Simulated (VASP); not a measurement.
# TiTe2 in VASP: notebook

Runs on TiTe2. Level: PBE+D3(BJ). Tasks: single point.

All numbers are computed with VASP 6.6.1; they aren't measurements. Logs are shortened: lines on timing, memory, paths and dates and some standing lists are left out, and cuts for length are marked.

**1. The cell of the first run**

The cell holds a slab with vacuum, 6 atoms: a = 3.687 Å, b = 3.687 Å, c = 24.668 Å, α = 90.00°, β = 90.00°, γ = 120.00°.

The cell was built by a generator and needn't be a form met in nature.

**2. Single point, PBE+D3(BJ) (upper layer slid by (3/6, 2/6) of the cell)**

The input, INCAR:

```
SYSTEM = TiTe2
ALGO = Fast ; DIPOL = 0.5 0.5 0.403
EDIFF = 1E-6 ; ENCUT = 520
GGA = PE ; IDIPOL = 3
ISIF = 2 ; ISMEAR = 0
IVDW = 12 ; LASPH = .TRUE.
LCHARG = .FALSE. ; LDIPOL = .TRUE.
LREAL = .FALSE. ; LWAVE = .FALSE.
NBANDS = 33 ; NELM = 60
PREC = Accurate ; SIGMA = 0.05
```

The input, KPOINTS:

```
k-points
0
G
  9 9 1
  0 0 0
```

The input, POSCAR:

```
TiTe2
1.0
    3.6870851376      0.0000000000      0.0000000000
   -1.8435425688      3.1931093951      0.0000000000
    0.0000000000      0.0000000000     24.6676248448
Ti Te
2 4
Direct
    0.0000000000      0.0000000000      0.2550673707
    1.1666666667      1.6666666667      0.5515617624
    0.3333333333      0.6666666667      0.3277093953
    0.3333333333      0.6666666667      0.1824253461
    0.8333333333      1.0000000000      0.6242037870
    0.8333333333      1.0000000000      0.4789197378
```

Potentials or basis: VASP PAW PBE potentials, release 64 (Ti_sv, Te).

Command:

```bash
$ cat potpaw_PBE.64/Ti_sv/POTCAR potpaw_PBE.64/Te/POTCAR > POTCAR
$ mpirun -np 1 vasp_std > vasp.out
```

OUTCAR:

```text
SYSTEM = TiTe2
   EDIFF = 1E-6
   ENCUT = 520
   GGA = PE
   ISIF = 2
   ISMEAR = 0
   IVDW = 12
   LASPH = .TRUE.
   LREAL = .FALSE.
   NELM = 60
   PREC = Accurate
 IVDW          = 12

 ion  position               nearest neighbor table
   1  0.000  0.000  0.255-   3 2.78   4 2.78   3 2.78   4 2.78   3 2.78   4 2.78
   2  0.167  0.667  0.552-   5 2.78   6 2.78   5 2.78   6 2.78   5 2.78   6 2.78
   3  0.333  0.667  0.328-   1 2.78   1 2.78   1 2.78   4 3.58
   4  0.333  0.667  0.182-   1 2.78   1 2.78   1 2.78   3 3.58
   5  0.833  0.000  0.624-   2 2.78   2 2.78   2 2.78   6 3.58
   6  0.833  0.000  0.479-   2 2.78   2 2.78   2 2.78   5 3.58

  LATTYP: Found a hexagonal cell.
 ALAT       =     3.6870851376
 C/A-ratio  =     6.6902780718

  Lattice vectors:

 A1 = (   3.6870851376,   0.0000000000,   0.0000000000)
 A2 = (  -1.8435425688,   3.1931093951,   0.0000000000)
 A3 = (   0.0000000000,   0.0000000000,  24.6676248448)

Analysis of symmetry for initial positions (statically):
=====================================================================
 Subroutine PRICEL returns:
 Original cell was already a primitive cell.

 Routine SETGRP: Setting up the symmetry group for a
 hexagonal supercell.

 Subroutine GETGRP returns: Found  2 space group operations
 (whereof  1 operations were pure point group operations)
 out of a pool of 24 trial point group operations.

The static configuration has the point symmetry C_1 .
 The point group associated with its full space group is S_2 .

Analysis of symmetry for dynamics (positions and initial velocities):
=====================================================================
 Subroutine PRICEL returns:
 Original cell was already a primitive cell.

 Routine SETGRP: Setting up the symmetry group for a
 hexagonal supercell.

 Subroutine GETGRP returns: Found  2 space group operations
 (whereof  1 operations were pure point group operations)
 out of a pool of 24 trial point group operations.

The dynamic configuration has the point symmetry C_1 .
 The point group associated with its full space group is S_2 .

 Subroutine INISYM returns: Found  2 space group operations
 (whereof  1 operations are pure point group operations),
 and found     1 'primitive' translations

----------------------------------------------------------------------------------------

                                     Primitive cell

  volume of cell :     290.4185

  direct lattice vectors                    reciprocal lattice vectors
     3.687085138  0.000000000  0.000000000     0.271216954  0.156587181  0.000000000
    -1.843542569  3.193109395  0.000000000     0.000000000  0.313174363  0.000000000
     0.000000000  0.000000000 24.667624845     0.000000000  0.000000000  0.040538966

  length of vectors
     3.687085138  3.687085138 24.667624845     0.313174363  0.313174363  0.040538966

  position of ions in fractional coordinates (direct lattice)
     0.000000000  0.000000000  0.255067371
     0.166666667  0.666666667  0.551561762
     0.333333333  0.666666667  0.327709395
     0.333333333  0.666666667  0.182425346
     0.833333333  0.000000000  0.624203787
     0.833333333  0.000000000  0.478919738

  ion indices of the primitive-cell ions
   primitive index   ion index
                 1           1
                 2           2
                 3           3
                 4           4
                 5           5
                 6           6

----------------------------------------------------------------------------------------

 KPOINTS: k-points

Automatic generation of k-mesh.
 Grid dimensions read from file:
 generate k-points for:    9    9    1

 Generating k-lattice:

  Cartesian coordinates                     Fractional coordinates (reciprocal lattice)
     0.030135217  0.017398576  0.000000000     0.111111111  0.000000000  0.000000000
     0.000000000  0.034797151  0.000000000     0.000000000  0.111111111  0.000000000
     0.000000000  0.000000000  0.040538966     0.000000000  0.000000000  1.000000000

  Length of vectors
     0.034797151  0.034797151  0.040538966

  Shift w.r.t. Gamma in fractional coordinates (k-lattice)
     0.000000000  0.000000000  0.000000000

 Subroutine IBZKPT returns following result:
 ===========================================

 Found     41 irreducible k-points:

 Following reciprocal coordinates:
            Coordinates               Weight
  0.000000  0.000000  0.000000      1.000000
  0.111111  0.000000  0.000000      2.000000
  0.000000  0.111111  0.000000      2.000000
 -0.111111  0.111111  0.000000      2.000000
  0.222222 -0.000000  0.000000      2.000000
  0.000000  0.222222  0.000000      2.000000
[... 16 lines left out ...]
  0.333333  0.111111  0.000000      2.000000
 -0.111111  0.444444  0.000000      2.000000
 [... further k-points ...]
   k-points           NKPTS =     41   k-points in BZ     NKDIM =     41   number of bands    NBANDS=     33
   number of dos      NEDOS =    301   number of ions     NIONS =      6
   total plane-waves  NPLWV = 150528
   dimension x,y,z NGX =    28 NGY =   28 NGZ =  192
   dimension x,y,z NGXF=    56 NGYF=   56 NGZF=  384
   ions per type =               2   4
   NGX,Y,Z   is equivalent  to a cutoff of  12.62, 12.62, 12.94 a.u.
   NGXF,Y,Z  is equivalent  to a cutoff of  25.25, 25.25, 25.88 a.u.
 SYSTEM =  TiTe2
   PREC   = accura    normal or accurate (medium, high low for compatibility)
   ISTART =      0    job   : 0-new  1-cont  2-samecut
   ICHARG =      2    charge: 1-file 2-atom 10-const
   ISPIN  =      1    spin polarized calculation?
   LNONCOLLINEAR =      F non collinear calculations
   LSORBIT =      F    spin-orbit coupling
   LASPH  =      T    aspherical Exc in radial PAW
   ENCUT  =  520.0 eV  38.22 Ry    6.18 a.u.   6.86  6.86 45.87*2*pi/ulx,y,z
   NELM   =     60;   NELMIN=  2; NELMDL= -5     # of ELM steps
   EDIFF  = 0.1E-05   stopping-criterion for ELM
   LREAL  =      F    real-space projection
   EDIFFG = 0.1E-04   stopping-criterion for IOM
   NSW    =      0    number of steps for IOM
   IBRION =     -1    ionic relax: 0-MD 1-quasi-New 2-CG
   NFREE  =      0    steps in history (QN), initial steepest desc. (CG)
   ISIF   =      2    stress and relaxation
   ISYM   =      2    0-nonsym 1-usesym 2-fastsym
   POTIM  = 0.5000    time-step for ionic-motion
   TEBEG  =    0.0;   TEEND  =   0.0 temperature during run
   PSTRESS=    0.0 pullay stress
   NELECT =      48.0000    total number of electrons
   NUPDOWN=      -1.0000    fix difference up-down
   EMIN   =  10.00;   EMAX   =-10.00  energy-range for DOS
   EFERMI =   0.00;   METHOD = LEGACY
   ISMEAR =     0;   SIGMA  =   0.05  broadening in eV -4-tet -1-fermi 0-gaus
   EFERMI_NEDOS =   21; number of points for ismear=-14 and -15
   IALGO  =     68    algorithm
   IMIX   =      4    mixing-type and parameters
     AMIX     =   0.40;   BMIX     =  1.00
     AMIX_MAG =   1.60;   BMIX_MAG =  1.00
  volume/ion in A,a.u.               =      48.40       326.64
  Fermi-wavevector in a.u.,A,eV,Ry     =   0.898422  1.697772 10.982112  0.807162
  Thomas-Fermi vector in A             =   2.021129
   LORBIT       =      0    0 simple, 1 ext, 2 COOP (PROOUT), +10 PAW based schemes
   GGA     = PE    functional components
   LHFCALC =     F    Hartree Fock is set to
   AEXX    =    0.0000 exact exchange contribution
   IVDW    =    12    specifies the selected vdW correction
   LEPSILON=     F    determine dielectric tensor
   LRPA    =     F    only Hartree local field effects (RPA)
 non-spin polarized calculation
 RMM-DIIS sequential band-by-band and
 Gauss-broadening in eV      SIGMA  =   0.05
  energy-cutoff  :      520.00
  volume of cell :      290.42
 maximum number of plane-waves:      7858
   NGX = 13   NGY = 13   NGZ = 91

 dipolmoment           0.000000      0.000000      0.000034 electrons x Angstroem

 number of electron      48.0000007 magnetization

 dipolmoment           0.000000      0.000000     -0.000007 electrons x Angstroem

 Free energy of the ion-electron system (eV)
  ---------------------------------------------------
  ext. energy  EPLUGINS =         0.00000000
  ---------------------------------------------------
  free energy    TOTEN  =       -31.73993999 eV

  energy without entropy =      -31.73674169  energy(sigma->0) =      -31.73834084

 E-fermi :   1.2856     XC(G=0):  -5.9645

 val. band max:        1.2808889777   @ k =   0.0000   0.0000   0.0000
 cond. band min:       1.2884117185   @ k =   0.0000   0.0000   0.0000
 fundamental gap:      0.0075227408
 Fermi energy:         1.2855551942

 k-point     1 :       0.0000    0.0000    0.0000
  band No.  band energies     occupation
      1     -55.8052      2.00000
      2     -55.8051      2.00000
      3     -32.0951      2.00000
      4     -32.0951      2.00000
      5     -32.0913      2.00000
      6     -32.0913      2.00000
[... 25 lines left out ...]
     32       4.3048      0.00000
     33       4.3253      0.00000

 k-point     2 :       0.1111    0.0000    0.0000
  band No.  band energies     occupation
      1     -55.8047      2.00000
      2     -55.8047      2.00000
      3     -32.1013      2.00000
      4     -32.1012      2.00000
      5     -32.0928      2.00000
      6     -32.0927      2.00000
[... 25 lines left out ...]
     32       4.1514      0.00000
     33       4.2688      0.00000
[... 754 lines left out ...]
     32       4.0543      0.00000
     33       4.5199      0.00000

 k-point    24 :      -0.1111    0.4444    0.0000
  band No.  band energies     occupation
      1     -55.8015      2.00000
      2     -55.8014      2.00000
      3     -32.1369      2.00000
      4     -32.1369      2.00000
      5     -32.1087      2.00000
      6     -32.1087      2.00000
[... 25 lines left out ...]
     32       4.0159      0.00000
     33       4.5608      0.00000

 [... further k-points ...]

------------------------ aborting loop because EDIFF is reached ----------------------------------------

 vacuum level on the upper side and lower side of the slab       (xc-potential included)        -0.144        -0.143

 Edisp (eV)   -2.42975

 E8    (eV) :    -1.1546

  FORCE on cell =-STRESS in cart. coord.  units (eV):
  Direction    XX          YY          ZZ          XY          YZ          ZX
  --------------------------------------------------------------------------------------
  -------------------------------------------------------------------------------------
  Total      -0.34694    -0.31911    -0.68627     0.03673     0.03580     0.05313
  in kB      -1.91397    -1.76045    -3.78603     0.20261     0.19749     0.29311
  external pressure =       -2.49 kB  Pullay stress =        0.00 kB

 VOLUME and BASIS-vectors are now :
 -----------------------------------------------------------------------------
  energy-cutoff  :      520.00
  volume of cell :      290.42
      direct lattice vectors                 reciprocal lattice vectors
     3.687085138  0.000000000  0.000000000     0.271216954  0.156587181  0.000000000
    -1.843542569  3.193109395  0.000000000     0.000000000  0.313174363  0.000000000
     0.000000000  0.000000000 24.667624845     0.000000000  0.000000000  0.040538966

 POSITION                                       TOTAL-FORCE (eV/Angst)
 -----------------------------------------------------------------------------------
      0.00000      0.00000      6.29191        -0.007231     -0.003586      0.077632
     -0.61451      2.12874     13.60572         0.007231      0.003586     -0.077632
     -0.00000      2.12874      8.08381        -0.018066     -0.014798      0.092400
     -0.00000      2.12874      4.50000         0.005600      0.004267     -0.027533
      3.07257      0.00000     15.39762        -0.005600     -0.004267      0.027533
      3.07257      0.00000     11.81381         0.018066      0.014798     -0.092400
 -----------------------------------------------------------------------------------
    total drift:                                0.000007      0.000004     -0.000273

  FREE ENERGIE OF THE ION-ELECTRON SYSTEM (eV)
  ---------------------------------------------------
  free  energy   TOTEN  =       -34.1696940799 eV

  energy  without entropy=      -34.1664957864  energy(sigma->0) =      -34.16809493

 vacuum level on the upper side and lower side of the slab         6.348         6.349
```

Run time: 25 min. Hardware: 1 thread of Intel Xeon 6975P-C (Granite Rapids), shared host; peak memory 0.61 GiB.

Results:

```
Free energy                : -34.1697 eV
Largest force              : 0.095 eV/Å
Band gap on the k mesh     : none (metal or under the smearing width)
Dispersion energy per atom : -0.405 eV
```

Forces in eV/Å, atoms in the order of the input:
```
Ti  -0.007 -0.004  0.078
Ti   0.007  0.004 -0.078
Te  -0.018 -0.015  0.092
Te   0.006  0.004 -0.028
Te  -0.006 -0.004  0.028
Te   0.018  0.015 -0.092
```

[end of part 1 of 2]
